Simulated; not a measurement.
Li started midway between two neighbours in zincblende BeS, 65 atoms, charge +1

Theory: DFT, PBEsol, PAW, plane waves.

Command:

```sh
dft run in.yaml --threads 8 --pin off --max-ram 118750MiB --runs-dir r --events-out ev --progress --plain --backend cuda --devices 0,
```

The input less its lattice and atoms:

```yaml
crystal:
  symmetry: { detect: false }
kpoints:
  mp_grid: { grid: [1, 1, 1], shift: [0.25, 0.25, 0.25] }
hamiltonian:
  xc: pbesol
total_charge: 1
scf:
  occupations: { method: fermi_dirac, width: 0.01 }
relax:
  f_tol: 0.03
  max_steps: 80
  escape_saddle: false
  adjacent_minimum: "off"
output:
  forces: true
  eigenvalues: true
  populations: true
  charged_corrections: { epsilon: 7.1 }
```

Start:

```xyz
65
Lattice="9.6760 0.0000 0.0000 0.0000 9.6760 0.0000 0.0000 0.0000 9.6760" Properties=species:S:1:pos:R:3 pbc="T T T"
Be    9.6755    9.6502    9.6611
Be    0.0159    0.0025    4.8246
Be    0.0048    4.8337    9.6691
Be    9.6683    4.8502    4.8384
Be    4.7991    0.0087    9.6591
Be    4.8566    9.6559    4.8760
Be    4.8250    4.8487    9.6738
Be    4.2962    4.2665    4.2528
Be    2.3762    2.4308    9.6427
Be    2.4261    2.4831    4.8699
Be    2.4188    7.2576    0.0242
Be    2.4263    7.2219    4.8477
Be    7.2466    2.4087    0.0016
Be    7.2646    2.3898    4.8457
Be    7.2845    7.2500    9.6451
Be    7.2479    7.2756    4.8282
Be    2.3892    9.6635    2.4125
Be    2.4125    0.0052    7.2316
Be    2.4077    4.8416    2.4045
Be    2.4271    4.7806    7.2580
Be    7.3106    0.0180    2.4244
Be    7.2771    0.0073    7.2817
Be    7.2369    4.8385    2.4622
Be    7.2623    4.8251    7.2387
Be    9.6598    2.4515    2.4027
Be    9.6507    2.4394    7.2797
Be    0.0094    7.2655    2.4240
Be    9.6697    7.2314    7.2552
Be    4.8267    2.4137    2.4339
Be    4.8261    2.4085    7.2702
Be    4.8302    7.2502    2.4379
Be    4.8682    7.2435    7.2662
S     1.1788    1.2081    1.1994
S     1.2096    1.1978    6.0452
S     1.1863    6.0446    1.1690
S     1.2324    6.0633    6.0802
S     6.0592    1.1983    1.1930
S     6.0605    1.2139    6.0593
S     6.0700    6.0639    1.1899
S     6.5724    6.6296    6.5735
S     3.6366    3.6472    1.2170
S     3.6181    3.6524    6.0386
S     3.6579    8.4372    1.2031
S     3.6324    8.4967    6.0480
S     8.4725    3.6266    1.2225
S     8.4688    3.6302    6.0563
S     8.4582    8.4387    1.2071
S     8.4741    8.4849    6.0613
S     3.6099    1.2215    3.6299
S     3.6019    1.1966    8.4501
S     3.6138    6.0208    3.5962
S     3.5978    6.0576    8.4839
S     8.4914    1.1785    3.6049
S     8.5083    1.2293    8.4647
S     8.4789    6.0368    3.6383
S     8.4491    6.0561    8.4871
S     1.2002    3.6589    3.6120
S     1.1967    3.6436    8.4720
S     1.1673    8.4691    3.6291
S     1.2121    8.4840    8.4862
S     6.0531    3.6010    3.6331
S     6.0506    3.6054    8.5146
S     6.0601    8.4426    3.6378
S     6.0623    8.4840    8.5045
Li    5.4384    5.4610    5.4450
```

Steps:

```csv
step,energy less the first (eV),largest force component (eV/Å)
start,0.000,1.537
1,-1.446,0.671
2,-1.917,0.297
3,-2.012,0.185
4,-2.044,0.073
5,-2.046,0.029
```

A structure on the way, about -1.92 eV from the start:

```
Be S Li
1.0
     9.67599    0.00000    0.00000
     0.00000    9.67599    0.00000
     0.00000    0.00000    9.67599
Be S Li
32 32 1
Cartesian
  0.0111 0.0002 9.6754
  0.0499 0.0439 4.8351
  0.0489 4.8426 0.0484
  9.6603 4.8500 4.8394
  4.8368 0.0432 0.0486
  4.8434 9.6589 4.8539
  4.8432 4.8462 9.6733
  4.0583 4.0495 4.0461
  2.3995 2.4052 9.6628
  2.3605 2.3677 4.8395
  2.4356 7.2659 0.0007
  2.3962 7.2502 4.8735
  7.2556 2.4342 0.0021
  7.2484 2.3915 4.8733
  7.2848 7.2778 0.0146
  7.3466 7.3650 4.8532
  2.4046 9.6719 2.4097
  2.4306 0.0013 7.2621
  2.3589 4.8289 2.3636
  2.4013 4.8617 7.2512
  7.2768 0.0100 2.4324
  7.2869 0.0102 7.2839
  7.2534 4.8702 2.4020
  7.3606 4.8506 7.3556
  9.6590 2.4139 2.4007
  9.6666 2.4282 7.2724
  0.0017 7.2745 2.4340
  0.0143 7.2801 7.2785
  4.8272 2.3575 2.3637
  4.8696 2.3893 7.2642
  4.8676 7.2586 2.3968
  4.8691 7.3524 7.3602
  1.2138 1.2159 1.2162
  1.2233 1.2257 6.0751
  1.2250 6.0768 1.2262
  1.1952 6.0521 6.0548
  6.0720 1.2279 1.2282
  6.0512 1.1931 6.0579
  6.0531 6.0520 1.2010
  6.4039 6.4053 6.4042
  3.6246 3.6251 1.2108
  3.6042 3.6048 6.0176
  3.6387 8.4746 1.2297
  3.6420 8.4564 6.0565
  8.4695 3.6446 1.2263
  8.4575 3.6410 6.0530
  8.4849 8.4851 1.2350
  8.5667 8.5651 6.0587
  3.6263 1.2114 3.6316
  3.6405 1.2243 8.4739
  3.6048 6.0172 3.6068
  3.6456 6.0527 8.4600
  8.4694 1.2278 3.6433
  8.4813 1.2359 8.4864
  8.4560 6.0571 3.6443
  8.5626 6.0597 8.5636
  1.2033 3.6281 3.6281
  1.2261 3.6412 8.4704
  1.2291 8.4716 3.6423
  1.2356 8.4826 8.4815
  6.0187 3.6106 3.6116
  6.0512 3.6429 8.4597
  6.0524 8.4628 3.6408
  6.0625 8.5653 8.5683
  5.2061 5.2336 5.2331
```

End:

```
Be S Li
1.0
     9.67599    0.00000    0.00000
     0.00000    9.67599    0.00000
     0.00000    0.00000    9.67599
Be S Li
32 32 1
Direct
  0.00108 0.00121 0.00133
  0.00275 0.00286 0.50141
  0.00275 0.50129 0.00298
  0.99968 0.50260 0.50272
  0.50118 0.00287 0.00297
  0.50251 0.99977 0.50274
  0.50251 0.50263 0.99988
  0.40443 0.40448 0.40457
  0.24922 0.24934 0.99985
  0.24254 0.24265 0.50430
  0.25260 0.75197 0.00047
  0.24919 0.75021 0.50357
  0.75186 0.25271 0.00050
  0.75011 0.24932 0.50355
  0.75330 0.75339 0.00251
  0.75818 0.75828 0.50533
  0.24923 0.99976 0.24946
  0.25259 0.00036 0.75208
  0.24255 0.50418 0.24279
  0.24917 0.50346 0.75031
  0.75187 0.00039 0.25282
  0.75329 0.00241 0.75350
  0.75010 0.50343 0.24945
  0.75819 0.50524 0.75839
  0.99966 0.24934 0.24946
  0.00028 0.25270 0.75207
  0.00028 0.75196 0.25281
  0.00229 0.75341 0.75351
  0.50411 0.24272 0.24284
  0.50335 0.24930 0.75034
  0.50335 0.75023 0.24941
  0.50515 0.75828 0.75839
  0.12613 0.12624 0.12634
  0.12459 0.12467 0.62964
  0.12461 0.62952 0.12480
  0.12502 0.62702 0.62712
  0.62941 0.12472 0.12483
  0.62692 0.12515 0.62712
  0.62692 0.62700 0.12526
  0.65226 0.65232 0.65241
  0.37598 0.37608 0.12754
  0.37147 0.37158 0.62206
  0.37719 0.87646 0.12772
  0.37746 0.87540 0.62666
  0.87636 0.37731 0.12773
  0.87532 0.37756 0.62665
  0.87749 0.87760 0.12851
  0.88251 0.88263 0.62833
  0.37598 0.12742 0.37621
  0.37720 0.12761 0.87657
  0.37150 0.62197 0.37172
  0.37745 0.62654 0.87550
  0.87636 0.12762 0.37743
  0.87749 0.12840 0.87771
  0.87533 0.62653 0.37767
  0.88253 0.62822 0.88274
  0.12731 0.37607 0.37620
  0.12751 0.37731 0.87656
  0.12752 0.87646 0.37742
  0.12827 0.87761 0.87772
  0.62183 0.37174 0.37186
  0.62643 0.37757 0.87551
  0.62643 0.87542 0.37768
  0.62813 0.88262 0.88273
  0.52858 0.52926 0.52946
```

The calculation finished and met its thresholds.

Time: 5.2 s of wall time on one NVIDIA GB300 with 8 processor threads, on a host shared with other runs; peak host memory 1.8 GiB.

(1) How much energy did the relaxation gain, and which atom moved most?

The one k point has no symmetry partners, which can distort the end along one axis.

## Answers

(1) 2.05 eV in 5 steps, from a start with small random displacements (neighbours that lie too close to an added atom are first pushed off); atom 8 (Be) moved 0.62 Å, the median atom 0.05 Å (drift of the whole cell removed).
